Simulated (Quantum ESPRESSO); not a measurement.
GaF: zone-centre phonons and dielectric response under several settings

```xyz
2
Lattice="0.0000 2.5770 2.5770 2.5770 0.0000 2.5770 2.5770 2.5770 0.0000" Properties=species:S:1:pos:R:3 pbc="T T T"
Ga    1.2885    1.2885    1.2885
F     0.0000    0.0000    0.0000
```

The cell was built by a generator and needn't be a form met in nature.

All runs used Quantum ESPRESSO 7.5; k mesh 4 × 4 × 4, shifted; relaxed cell; no spin polarisation; cutoff 762 eV; occupations smeared at first, fixed for the response.

```csv
level,potentials,volume (Å³/atom),pressure (GPa),lowest optical mode without the field (cm⁻¹),highest mode with the field (cm⁻¹),ε∞ (mean),ε0 (mean),Born charge of atom 1 (e),sum of the Born charges (e)
LDA,GBRV 1.5 LDA,20.02,0.1,92,217,4.84,26.9,1.51,0.01
PBE,GBRV 1.5 PBE,22.77,0.3,70,216,3.93,37.7,1.51,0.00
PBEsol,GBRV 1.5 PBEsol,21.19,0.2,79,213,4.51,32.8,1.51,0.01
RPBE,GBRV 1.5 PBE,24.46,0.4,46,213,3.52,74.3,1.50,0.00
AM05,GBRV 1.5 PBE,21.92,0.3,68,215,4.12,40.7,1.51,0.01
revPBE,GBRV 1.5 PBE,?,0.4,?,?,?,?,?,?
vdW-DF-cx,GBRV 1.5 PBE,21.71,0.3,83,221,4.13,29.2,1.51,0.01
```

**Question.** What stands in the row left open?

**Answer.** Volume 24.03 Å³/atom; lowest optical mode without the field 52 cm⁻¹; highest mode with the field 213 cm⁻¹; ε∞ 3.61; ε0 61.6; Born charge of atom 1 1.50 e; sum of the Born charges 0.00 e.

Caveats: the volume moved by over 15 % at a fixed basis, so the end points are rough; the potentials were made for another functional, which shifts forces and pressure (some runs).

For the row left open. Caveat: the potentials were made for another functional, which shifts forces and pressure; the volume moved by over 15 % at a fixed basis, so the end points are rough.

Wall-clock times: LDA phonon run, 4.2 min; PBEsol phonon run, 4.8 min; AM05 phonon run, 5 min; PBE phonon run, 5.5 min; revPBE phonon run, 6.1 min; RPBE phonon run, 6.1 min; vdW-DF-cx phonon run, 10 min. They ran on one thread of Arm Neoverse V2. The times give a sense of scale, and aren't a controlled comparison. The hosts were shared, so the times are rough.
